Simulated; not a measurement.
# Equation of state of lutetium, bcc

These are results of DFT, PBEsol, plane waves (420 eV) with PAW, scalar-relativistic, not measurements. (PAW data from PBE, frozen cores regenerated.)

The cell is scaled uniformly from the relaxed one, with fractional coordinates and shape fixed. Energies are extrapolated to zero smearing, pressures are those at the given smearing. Magnetic state: spin not included.

```json
{"V (Å³/atom)": "24.612", "E − E₀ (meV/atom)": "64.5", "P (GPa)": "7.03"}
{"V (Å³/atom)": "25.731", "E − E₀ (meV/atom)": "26.4", "P (GPa)": "4.28"}
{"V (Å³/atom)": "26.849", "E − E₀ (meV/atom)": "5.7", "P (GPa)": "1.96"}
{"V (Å³/atom)": "27.968", "E − E₀ (meV/atom)": "0.0", "P (GPa)": "-0.02"}
{"V (Å³/atom)": "29.087", "E − E₀ (meV/atom)": "7.0", "P (GPa)": "-1.69"}
{"V (Å³/atom)": "30.206", "E − E₀ (meV/atom)": "24.8", "P (GPa)": "-3.12"}
{"V (Å³/atom)": "31.324", "E − E₀ (meV/atom)": "51.7", "P (GPa)": "-4.32"}
```

Task: Fit a third-order Birch-Murnaghan equation.

Result: V₀ = 27.88 Å³/atom, B₀ = 46 GPa, B₀′ = 3.0.

Timing: 7 timed runs behind this (PBEsol equation of state) needed 1.4 to 2.2 s of wall time each (median 1.5 s), on 2 threads (processor not recorded). The program was a development build.
